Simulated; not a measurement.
In2Ag, before and after

Recipe of this trial structure of In2Ag: random cell by space group and Wyckoff sites (Pn-3m, No. 224). Lengths were set from tabulated atomic sizes, so they are only a guess.

POSCAR.start

```
In Ag
1.0
     5.32687    0.00000    0.00000
     0.00000    5.32687    0.00000
     0.00000    0.00000    5.32687
In Ag
4 2
Direct
  0.75000 0.75000 0.75000
  0.25000 0.25000 0.75000
  0.25000 0.75000 0.25000
  0.75000 0.25000 0.25000
  0.00000 0.00000 0.00000
  0.50000 0.50000 0.50000
```

Computed with an electronic-structure code, DFT PBE, scalar-relativistic, plane waves, PAW. Cutoff 420 eV, Gaussian smearing, Γ-centred meshes. Cell and atoms relax first on a coarse mesh and then on a finer one. In between, the cell is made exact in the group found at 0.06 Å. In metals the finer mesh still leaves noise of several meV/atom or more. The steps can't lower the symmetry of their start. No spin polarisation.

POSCAR.end

```
In Ag
1.0
     6.12763    0.00000    0.00000
     0.00000    6.12763    0.00000
     0.00000    0.00000    6.12763
In Ag
4 2
Direct
  0.75000 0.75000 0.75000
  0.25000 0.25000 0.75000
  0.25000 0.75000 0.25000
  0.75000 0.25000 0.25000
  0.00000 0.00000 0.00000
  0.50000 0.50000 0.50000
```

The symmetry stays Pn-3m (No. 224). The end has the cuprite type. The volume per atom grows by 52.2 %, from 25.2 to 38.3 Å³. The shortest distance goes from 2.31 Å (In–Ag) to 2.65 Å (In–Ag). The energy falls by about 0.80 eV/atom (the start's value is from the coarse mesh).

* Volume per atom: 38.35 Å³
* Density: 4.87 g/cm³
* Formation energy: +0.46 eV/atom
* Gap on the 6×6×6 mesh of the 6-atom cell: 0 eV (a metal)

Energies over the elements count from the elements' standard structures at the same level, with no fitted energy shifts. It can't be a ground state, since the elements alone are lower.

The last run used Gaussian smearing of 0.10 eV. Symmetry constrained the relaxation, so the result can be a saddle point. In all, the 3 runs took 3.7 min on 1 thread of Intel(R) Xeon(R) Processor @ 2.50GHz (Skylake/Cascade Lake) (shared host).
